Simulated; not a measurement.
# Zn started in the second kind of void in spinel ZnAl2O4, 57 atoms, charge +2

Aim: let the atoms about the defect relax, then read the frontier levels by PBEsol and HSE06.

Program: an electronic-structure code, PAW, plane waves. These are calculated values, not measurements.

## (1) Starting point

57 atoms (9 Zn, 16 Al, 32 O); a = 8.091 Å, b = 8.091 Å, c = 8.091 Å, α = 90.00°, β = 90.00°, γ = 90.00°. All atoms were shaken off their sites by about 0.02 Å along each axis. Defect site 1: (0.500, 0.708, 0.292).

Plan of the steps: (2) PBEsol relaxation at the single k point (¼, ¼, ¼), on 8 threads of Intel Xeon Platinum 8488C; (3) HSE06 single point at the single k point (¼, ¼, ¼), on 8 threads of Intel Xeon Platinum 8488C.

## (2) Relaxation of the positions (PBEsol)

Input file in.yaml:

```yaml
crystal:
  lattice:
    - [8.090807, 0.000000, 0.000000]
    - [0.000000, 8.090807, 0.000000]
    - [0.000000, 0.000000, 8.090807]
  atoms:
    - { symbol: Zn, position: [0.873938, 0.377968, 0.374821] }
    - { symbol: Zn, position: [0.379975, 0.875819, 0.375211] }
    - { symbol: Zn, position: [0.371245, 0.375074, 0.874414] }
    - { symbol: Zn, position: [0.128754, 0.128274, 0.127490] }
    - { symbol: Zn, position: [0.878058, 0.873192, 0.877708] }
    - { symbol: Zn, position: [0.623763, 0.624832, 0.125974] }
    - { symbol: Zn, position: [0.623066, 0.125155, 0.623099] }
    - { symbol: Zn, position: [0.123312, 0.623448, 0.624943] }
    - { symbol: Zn, position: [0.498333, 0.709194, 0.291548] }
    - { symbol: Al, position: [0.497892, 0.999089, 0.000555] }
    - { symbol: Al, position: [0.751299, 0.249723, 0.001715] }
    - { symbol: Al, position: [0.748316, 0.003036, 0.252957] }
    - { symbol: Al, position: [0.999616, 0.499954, 0.998445] }
    - { symbol: Al, position: [0.254009, 0.754119, 0.000274] }
    - { symbol: Al, position: [0.001847, 0.000745, 0.500306] }
    - { symbol: Al, position: [0.504525, 0.495938, 0.501709] }
    - { symbol: Al, position: [0.250394, 0.250825, 0.505420] }
    - { symbol: Al, position: [0.249794, 0.498916, 0.252058] }
    - { symbol: Al, position: [0.499571, 0.256957, 0.250561] }
    - { symbol: Al, position: [0.748149, 0.752210, 0.503798] }
    - { symbol: Al, position: [0.250386, 0.999767, 0.749769] }
    - { symbol: Al, position: [0.750853, 0.502008, 0.744902] }
    - { symbol: Al, position: [0.001362, 0.747458, 0.250302] }
    - { symbol: Al, position: [0.998004, 0.248944, 0.751001] }
    - { symbol: Al, position: [0.494889, 0.751049, 0.744021] }
    - { symbol: O, position: [0.512575, 0.011105, 0.237336] }
    - { symbol: O, position: [0.738994, 0.236689, 0.237003] }
    - { symbol: O, position: [0.516104, 0.239749, 0.009409] }
    - { symbol: O, position: [0.734932, 0.016631, 0.015609] }
    - { symbol: O, position: [0.013254, 0.511076, 0.232941] }
    - { symbol: O, position: [0.241792, 0.732288, 0.234237] }
    - { symbol: O, position: [0.012877, 0.739223, 0.009604] }
    - { symbol: O, position: [0.236634, 0.510505, 0.015874] }
    - { symbol: O, position: [0.013072, 0.011067, 0.735268] }
    - { symbol: O, position: [0.234296, 0.234517, 0.736727] }
    - { symbol: O, position: [0.014901, 0.241804, 0.516975] }
    - { symbol: O, position: [0.238974, 0.013293, 0.515546] }
    - { symbol: O, position: [0.267922, 0.262029, 0.262754] }
    - { symbol: O, position: [0.487202, 0.491281, 0.265407] }
    - { symbol: O, position: [0.486971, 0.266534, 0.490989] }
    - { symbol: O, position: [0.262295, 0.490840, 0.484534] }
    - { symbol: O, position: [0.514915, 0.514586, 0.739994] }
    - { symbol: O, position: [0.739777, 0.731792, 0.739000] }
    - { symbol: O, position: [0.512240, 0.735445, 0.515540] }
    - { symbol: O, position: [0.739421, 0.514338, 0.512455] }
    - { symbol: O, position: [0.763689, 0.765633, 0.263483] }
    - { symbol: O, position: [0.988750, 0.988438, 0.260547] }
    - { symbol: O, position: [0.982841, 0.765591, 0.486426] }
    - { symbol: O, position: [0.767563, 0.986560, 0.484947] }
    - { symbol: O, position: [0.762751, 0.262701, 0.762331] }
    - { symbol: O, position: [0.986542, 0.486032, 0.766169] }
    - { symbol: O, position: [0.990343, 0.267684, 0.988184] }
    - { symbol: O, position: [0.768089, 0.486165, 0.986765] }
    - { symbol: O, position: [0.264682, 0.761731, 0.766176] }
    - { symbol: O, position: [0.478084, 0.984846, 0.768068] }
    - { symbol: O, position: [0.484047, 0.760664, 0.981968] }
    - { symbol: O, position: [0.260440, 0.981618, 0.986754] }
  symmetry: { detect: false }
kpoints:
  mp_grid: { grid: [1, 1, 1], shift: [0.25, 0.25, 0.25] }
hamiltonian:
  xc: pbesol
total_charge: 2
scf:
  occupations: { method: fermi_dirac, width: 0.01 }
relax:
  f_tol: 0.03
  max_steps: 80
  escape_saddle: false
  adjacent_minimum: "off"
output:
  forces: true
  eigenvalues: true
  populations: true
  charged_corrections: { epsilon: 8.5 }
```

Launch:

```sh
dft run in.yaml --threads 8 --pin off --max-ram 13300MiB --runs-dir r --events-out ev --progress --plain
```

The log of the run:

```text
Pseudopotentials: kind: paw
Functional definition: PBEsol
  exchange = pbesol_x
  correlation = pbesol_c
Crystal: 57 atoms, lattice volume = 529.634 Å³
Basis set: ecut = 420 eV, 10395 PW (Γ), exchange–correlation on 120×120×120 points (8 copies of the dense FFT grid, shifted against one another)
Bands: 230, of which v1, the nominal top of the filled ones, is band 173 counted from 1 (172 counted from 0)
Symmetry: 1 space group operations
k-points: 1
Non-local potential: Zn, projectors of the file, l = 0: 2, l = 1: 2, l = 2: 3, l = 3: 1
Non-local potential: Al, projectors of the file, l = 0: 2, l = 1: 2, l = 2: 1
Non-local potential: O, projectors of the file, l = 0: 2, l = 1: 2, l = 2: 1
PAW form: soft (Blöchl's): semilocal exchange-correlation on the pseudo side does not see the compensation charge
PAW frozen core: Zn, regenerated for the run's functional, and the local potential with it (the file was generated under x = pbe(κ = 0.804, μ = 0.2195149727645171), c = pbe(β = 0.06672455060314922))
PAW frozen core: Al, regenerated for the run's functional, and the local potential with it (the file was generated under x = pbe(κ = 0.804, μ = 0.2195149727645171), c = pbe(β = 0.06672455060314922))
PAW frozen core: O, regenerated for the run's functional, and the local potential with it (the file was generated under x = pbe(κ = 0.804, μ = 0.2195149727645171), c = pbe(β = 0.06672455060314922))
PAW one-centre angular grid: Zn, 590 points (default); XC on 64 Gauss nodes
PAW one-centre angular grid: Al, 110 points (default); XC on 64 Gauss nodes
PAW one-centre angular grid: O, 110 points (default); XC on 64 Gauss nodes
Initial density: superposition of atomic densities (neutral atoms scaled as one to the charged cell's electrons: chi_scale 0, normalization atom), corrected by the library's trained network
Initial wavefunctions: pseudopotential atomic-orbital guess
Functional: x = pbesol(κ = 0.804, μ = 0.12345679012345678), c = pbesol(β = 0.046)
SCF iter   1: F=—  HF=-55947.055351 eV  |F-HF|=—  |Δ(HF+E_count)|=         —  Δρ=1.93e-2  dr2=1.86e0  ethr=1.77e-3  ⟨swp⟩=6.0  Hψ=992  notcnv=0  defer=35
preconditioner: auto → Resta (q_TF=auto, 2.541 Å⁻¹)  ε∞=4.6  [insulator: Δε(μ)=3.848 eV  Ē_g=15.906 eV  σ=0.010 eV  W_gap=1.00  n_scr=146 (ndim 8)  ℏωp=30.0 eV  f_vac=0.000  D(μ)=0.00/eV (n_scr^D=0)  ε∞_Penn≈4.6]
SCF iter   2: F=—  HF=-55946.540515 eV  |F-HF|=—  |Δ(HF+E_count)|=   5.15e-1  Δρ=4.90e-3  dr2=2.86e-1  ethr=5.38e-4  ⟨swp⟩=2.0  Hψ=414  notcnv=0  defer=49
SCF iter   3: F=—  HF=-55946.427124 eV  |F-HF|=—  |Δ(HF+E_count)|=   1.13e-1  Δρ=3.72e-3  dr2=1.14e-1  ethr=8.27e-5  ⟨swp⟩=3.0  Hψ=338  notcnv=0  defer=49
SCF iter   4: F=—  HF=-55946.395163 eV  |F-HF|=—  |Δ(HF+E_count)|=   3.20e-2  Δρ=1.51e-3  dr2=9.79e-3  ethr=3.29e-5  ⟨swp⟩=3.0  Hψ=422  notcnv=0  defer=49
SCF iter   5: F=—  HF=-55946.397555 eV  |F-HF|=—  |Δ(HF+E_count)|=   2.39e-3  Δρ=3.56e-4  dr2=9.85e-4  ethr=2.83e-6  ⟨swp⟩=2.0  Hψ=330  notcnv=0  defer=49
SCF iter   6: F=—  HF=-55946.397145 eV  |F-HF|=—  |Δ(HF+E_count)|=   4.10e-4  Δρ=1.64e-4  dr2=1.37e-4  ethr=2.85e-7  ⟨swp⟩=2.0  Hψ=328  notcnv=0  defer=49
SCF iter   7: F=—  HF=-55946.397111 eV  |F-HF|=—  |Δ(HF+E_count)|=   3.47e-5  Δρ=9.58e-5  dr2=3.82e-5  ethr=3.96e-8  ⟨swp⟩=2.0  Hψ=318  notcnv=0  defer=49
SCF iter   8: F=-55946.397107 eV  HF=-55946.397108 eV  |F-HF|=1.08e-6  |Δ(HF+E_count)|=   2.54e-6  Δρ=2.17e-5  dr2=2.60e-6  ethr=6.50e-9  ⟨swp⟩=16.0  Hψ=1512  notcnv=0
SCF 1 converged in 8 iterations: F = -55946.397107 eV  dr2 = 2.60e-6
relax step   1: F+E_penalty+E_count = -55946.39710694 eV  Δ(F+E_penalty+E_count) = +0.000e0 eV  max|allowed force component| = 1.129e1 eV/Å  Δτ_max = 0.0000 Å  (8 SCF iters, dr2 threshold 2.25e-5 eV, accepted)
[... from here on, the SCF cycles and remarks between the steps are left out ...]
relax step   2: F+E_penalty+E_count = -55951.22904421 eV  Δ(F+E_penalty+E_count) = -4.832e0 eV  max|allowed force component| = 4.523e0 eV/Å  Δτ_max = 0.1964 Å  (7 SCF iters, dr2 threshold 1.00e-4 eV, accepted)
relax step   3: F+E_penalty+E_count = -55952.96680502 eV  Δ(F+E_penalty+E_count) = -1.738e0 eV  max|allowed force component| = 1.355e0 eV/Å  Δτ_max = 0.2000 Å  (7 SCF iters, dr2 threshold 1.00e-4 eV, accepted)
relax step   4: F+E_penalty+E_count = -55953.19893209 eV  Δ(F+E_penalty+E_count) = -2.321e-1 eV  max|allowed force component| = 2.891e-1 eV/Å  Δτ_max = 0.2000 Å  (6 SCF iters, dr2 threshold 1.00e-4 eV, accepted)
relax step   5: F+E_penalty+E_count = -55953.28802934 eV  Δ(F+E_penalty+E_count) = -8.910e-2 eV  max|allowed force component| = 2.401e-1 eV/Å  Δτ_max = 0.2000 Å  (7 SCF iters, dr2 threshold 5.22e-6 eV, accepted)
relax step   6: F+E_penalty+E_count = -55953.33352081 eV  Δ(F+E_penalty+E_count) = -4.549e-2 eV  max|allowed force component| = 2.556e-1 eV/Å  Δτ_max = 0.1952 Å  (7 SCF iters, dr2 threshold 3.60e-6 eV, accepted)
relax step   7: F+E_penalty+E_count = -55953.38692168 eV  Δ(F+E_penalty+E_count) = -5.340e-2 eV  max|allowed force component| = 2.002e-1 eV/Å  Δτ_max = 0.2000 Å  (6 SCF iters, dr2 threshold 4.51e-5 eV, accepted)
relax step   8: F+E_penalty+E_count = -55953.45503878 eV  Δ(F+E_penalty+E_count) = -6.812e-2 eV  max|allowed force component| = 5.789e-1 eV/Å  Δτ_max = 0.2000 Å  (7 SCF iters, dr2 threshold 2.46e-5 eV, accepted)
relax step   9: F+E_penalty+E_count = -55953.57185183 eV  Δ(F+E_penalty+E_count) = -1.168e-1 eV  max|allowed force component| = 3.367e-1 eV/Å  Δτ_max = 0.1989 Å  (6 SCF iters, dr2 threshold 1.00e-4 eV, accepted)
relax step  10: F+E_penalty+E_count = -55953.65044535 eV  Δ(F+E_penalty+E_count) = -7.859e-2 eV  max|allowed force component| = 1.943e-2 eV/Å  Δτ_max = 0.1596 Å  (6 SCF iters, dr2 threshold 3.83e-5 eV, accepted)
relax step  11: F+E_penalty+E_count = -55953.65044963 eV  Δ(F+E_penalty+E_count) = -4.285e-6 eV  max|allowed force component| = 1.950e-2 eV/Å  Δτ_max = 0.0000 Å  (5 SCF iters, accepted)
SCF converged after 5 iterations
Free energy (F): -55953.650450 eV
Harris-Foulkes:  -55953.650450 eV  (|F-HF|=2.16e-8)
Internal energy: -55953.650450 eV  (E = F + TS)
E sigma→0 (E₀):  -55953.650450 eV
Fermi energy:    10.015578 eV
--- Per-component energies (eV) ---
  E_band       = 660.519831
  E_kinetic    = 7272.905094
  E_local      = -26572.169945  (includes V_loc(G=0)·N_el)
  E_nonlocal   = 7274.083074
  E_hartree    = 10744.528196
  E_xc         = -4206.218006
  E_vxc        = -3964.676374  (∫ρ·V_xc dr)
  E_paw        = -28317.059127  (= ΣΔE_a)
  E_vpaw       = -4838.750050  (= ΣTr[D̂ρ^β])
  E_aug_tail   = 0.076796  (compensation charges beyond the density's cutoff)
  E_ewald      = -22158.408163
  E_core_change = 8.611632  (= ΣΔE_core)
  E_smearing   = -0.000000  (= −TS)
  E_closure    = 0.000000  (closes the sum)
  E_deformation_potential = 35.030477  (in the stress; not in F)
  Σ components = -55953.650450   (vs F -55953.650450, Δ=0.00e0)
--- Forces (eV/Å), atoms counted from 1 ---
  atom   1  Zn    -0.00774251     0.00173494    -0.00616221
  atom   2  Zn     0.00055332    -0.00183588     0.00134417
  atom   3  Zn    -0.00711677     0.00346304    -0.00780421
  atom   4  Zn     0.01053143    -0.00351513     0.01052589
  atom   5  Zn    -0.01077517     0.00294329    -0.00393572
  atom   6  Zn    -0.00566036    -0.00030131     0.01261433
  atom   7  Zn     0.01063228    -0.00267096     0.00860202
  atom   8  Zn     0.00827573    -0.00467338     0.01048162
  atom   9  Zn     0.00929851    -0.01356138    -0.01559145
  atom  10  Al    -0.00039942    -0.00111886    -0.00116702
  atom  11  Al     0.00007183    -0.00556917    -0.00411420
  atom  12  Al     0.00024992    -0.01003140     0.00382261
  atom  13  Al    -0.00254887     0.00055139    -0.00149438
  atom  14  Al    -0.00565859    -0.00055951    -0.00500802
  atom  15  Al     0.00412013     0.00690154     0.00428821
  atom  16  Al     0.00241776     0.00279209    -0.00461444
  atom  17  Al    -0.00596741    -0.00688167     0.00488907
  atom  18  Al     0.00486453    -0.00173521     0.00023778
  atom  19  Al    -0.00102874     0.00153341     0.00161541
  atom  20  Al    -0.00371938    -0.00136032    -0.00240430
  atom  21  Al    -0.00137423    -0.00015404    -0.00574357
  atom  22  Al    -0.00401051    -0.00138104     0.00257789
  atom  23  Al    -0.00049494     0.00278912     0.00407718
  atom  24  Al     0.00443213    -0.00443222    -0.00943698
  atom  25  Al    -0.00378473     0.00081943    -0.00139914
  atom  26  O      0.01185003     0.00186054     0.00494887
  atom  27  O     -0.00383954    -0.00970443     0.00007763
  atom  28  O      0.00005682     0.00780561    -0.00120741
  atom  29  O      0.00412876     0.00067664     0.01457471
  atom  30  O      0.00560895     0.00215914     0.00814583
  atom  31  O     -0.01008843    -0.00822923    -0.00209964
  atom  32  O     -0.00260143     0.01259897    -0.00563884
  atom  33  O      0.00699404     0.00276778     0.00559437
  atom  34  O      0.01949484     0.00149433     0.00137237
  atom  35  O     -0.00340265    -0.01704532    -0.00546736
  atom  36  O     -0.00225702     0.00692737    -0.00498623
  atom  37  O      0.01079787    -0.00057216     0.00834463
  atom  38  O      0.00439082     0.01324043     0.00331192
  atom  39  O     -0.00883180     0.00242960    -0.01452723
  atom  40  O     -0.00168522    -0.00682749     0.00111704
  atom  41  O     -0.00519121     0.00769817    -0.00737141
  atom  42  O      0.01039636    -0.00018690     0.00862245
  atom  43  O     -0.00374589    -0.00980690    -0.00626407
  atom  44  O     -0.00479657     0.01263222     0.00775917
  atom  45  O      0.01139295     0.00074468     0.00838035
  atom  46  O      0.00004500     0.01716360     0.00427248
  atom  47  O     -0.00570616    -0.00084282    -0.00940745
  atom  48  O      0.00209675    -0.00567208     0.00246484
  atom  49  O     -0.00395397    -0.00288842    -0.00816028
  atom  50  O      0.00138644     0.00959701     0.00414871
  atom  51  O     -0.01048960     0.00959936    -0.00345379
  atom  52  O      0.00192722    -0.01064253     0.00622243
  atom  53  O     -0.01183019     0.00116352    -0.00452697
  atom  54  O      0.00135889     0.01072951    -0.00091217
  atom  55  O     -0.00643555    -0.00009070    -0.00992874
  atom  56  O      0.00642580    -0.01207718     0.00661545
  atom  57  O     -0.00868526    -0.00046687    -0.00820574
  max |Σ_I F_I| component: 2.30e-5 eV/Å
--- Charged-cell corrections in eV (Makov–Payne, q = +2.000 e, ε = 8.500) ---
  F (periodic)     = -55953.650450  (uncorrected; the corrections below are reported, never added to it)
  E_corr1          = +1.188163  (monopole, q²α_M/2εL)
  F Makov-Payne    = -55952.462287  (F + E_corr1; no measured alignment; for a localised charge, not one spread in a band: unchecked)
--- Band table (eV) ---
  k-point 0: bands = [... 161 lower levels ..., "7.1691", "7.2192", "7.2506", "7.2814", "7.2847", "7.3283", "7.3308", "7.4674", "7.4785", "7.5153", "7.6839", "7.7163", "12.3145", "13.2558", "13.6043", "14.0937", "14.4977", "14.5596", "14.6021", "14.9130", "15.2841", "15.4891", "15.7607", "15.7870", ... 45 higher levels ...]
--- Relaxed structure (11 steps of the walk, 11 accepted, 0 SCFs on fresh bases) ---
  F+E_penalty+E_count = -55953.65044963 eV   max|allowed force component| = 1.950e-2 eV/Å
  atoms:
    - { symbol: Zn, position: [0.8713511416625029, 0.3756629804793416, 0.376464391557826] }
    - { symbol: Zn, position: [0.36157286646085557, 0.8941246211813516, 0.3890506253073712] }
[... 3 atoms left out ...]
    - { symbol: Zn, position: [0.7260728964228256, 0.7003874326026623, 0.025076117099259464] }
[... 2 atoms left out ...]
    - { symbol: Zn, position: [0.5198133351312477, 0.7009325692538831, 0.23215314430616876] }
[... 6 atoms left out ...]
    - { symbol: Al, position: [0.49611076173001983, 0.4903400342051353, 0.5085339749997283] }
[... 9 atoms left out ...]
    - { symbol: O, position: [0.5126669275466447, 0.00700608104907894, 0.2389253217392863] }
[... 4 atoms left out ...]
    - { symbol: O, position: [0.24220281945845817, 0.7356456286863329, 0.23869612731391968] }
[... 7 atoms left out ...]
    - { symbol: O, position: [0.4791309479582343, 0.4792241752636502, 0.2721440945434669] }
[... 4 atoms left out ...]
    - { symbol: O, position: [0.51266542767525, 0.7358680403606449, 0.5090082106917726] }
[... 1 atom left out ...]
    - { symbol: O, position: [0.7583359692310394, 0.7645166330820151, 0.26326462336235407] }
[... 11 atoms left out; the next input holds them all, rounded ...]
--- Löwdin populations: 57 sites ---
  site symbol       q [e]
     0     Zn     10.4729
     1     Zn     10.4974
     2     Zn     10.4728
     3     Zn     10.4768
     4     Zn     10.4973
     5     Zn     10.5022
     6     Zn     10.4767
     7     Zn     10.4747
     8     Zn     10.5022
     9     Al      1.8205
    10     Al      1.7821
    11     Al      1.8165
    12     Al      1.8150
    13     Al      1.8074
    14     Al      1.7962
    15     Al      1.8152
    16     Al      1.7941
    17     Al      1.8106
    18     Al      1.7823
    19     Al      1.8076
    20     Al      1.7920
    21     Al      1.8108
    22     Al      1.8075
    23     Al      1.7939
    24     Al      1.8075
    25      O      6.8774
    26      O      6.8639
    27      O      6.8644
    28      O      6.8773
    29      O      6.8635
    30      O      6.8784
    31      O      6.8782
    32      O      6.8636
    33      O      6.8822
    34      O      6.8705
    35      O      6.8709
    36      O      6.8822
    37      O      6.8711
    38      O      6.8790
    39      O      6.8712
    40      O      6.8717
    41      O      6.8636
    42      O      6.8782
    43      O      6.8785
    44      O      6.8634
    45      O      6.8919
    46      O      6.8678
    47      O      6.8662
    48      O      6.8677
    49      O      6.8711
    50      O      6.8717
    51      O      6.8712
    52      O      6.8790
    53      O      6.8662
    54      O      6.8678
    55      O      6.8916
    56      O      6.8679
  spilling = 0.008203 (of n_electrons = 346.000000)
```

It took 48 s on 8 threads of Intel Xeon Platinum 8488C, shared host; peak memory 1.2 GiB.

Step by step:

| accepted step | energy change (eV) | largest force component (eV/Å) | SCF cycles |
| --- | --- | --- | --- |
| 1 | 0.000 | 11.294 | 8 |
| 2 | -4.832 | 4.523 | 7 |
| 3 | -6.570 | 1.355 | 7 |
| 4 | -6.802 | 0.289 | 6 |
| 5 | -6.891 | 0.240 | 7 |
| 6 | -6.936 | 0.256 | 7 |
| 7 | -6.990 | 0.200 | 6 |
| 8 | -7.058 | 0.579 | 7 |
| 9 | -7.175 | 0.337 | 6 |
| 10 | -7.253 | 0.019 | 6 |
| 11 | -7.253 | 0.019 | 5 |

Largest shifts, less the median shift:

```
atom  shift (Å)      dx      dy      dz
 Zn6      1.344   0.840   0.630  -0.839
 Zn9      0.539   0.186  -0.048  -0.503
 Zn2      0.233  -0.137   0.167   0.089
 Zn5      0.221   0.062   0.183  -0.107
 O39      0.100  -0.053  -0.079   0.032
 O56      0.096   0.045   0.049   0.070
 O37      0.094  -0.065   0.061   0.031
 O34      0.092   0.041   0.078  -0.026
```

Neighbours of the placed atom Zn9, before and after:

```
atom  before (Å)  after (Å)  own shift (Å)
 O39       1.778      1.852          0.129
 O46       2.207      2.013          0.044
 O56       2.542      2.015          0.102
 O44       1.828      2.258          0.053
 O31       2.135      2.264          0.045
 Zn6       1.814      2.365          1.314
 Zn2       1.787      2.386          0.238
 O26       2.484      2.478          0.036
```

At the single k point (¼, ¼, ¼) the filled levels end at 7.716 eV and the empty ones begin at 12.314 eV, a spacing of 4.60 eV.

(Part 1 of 2 ends here.)
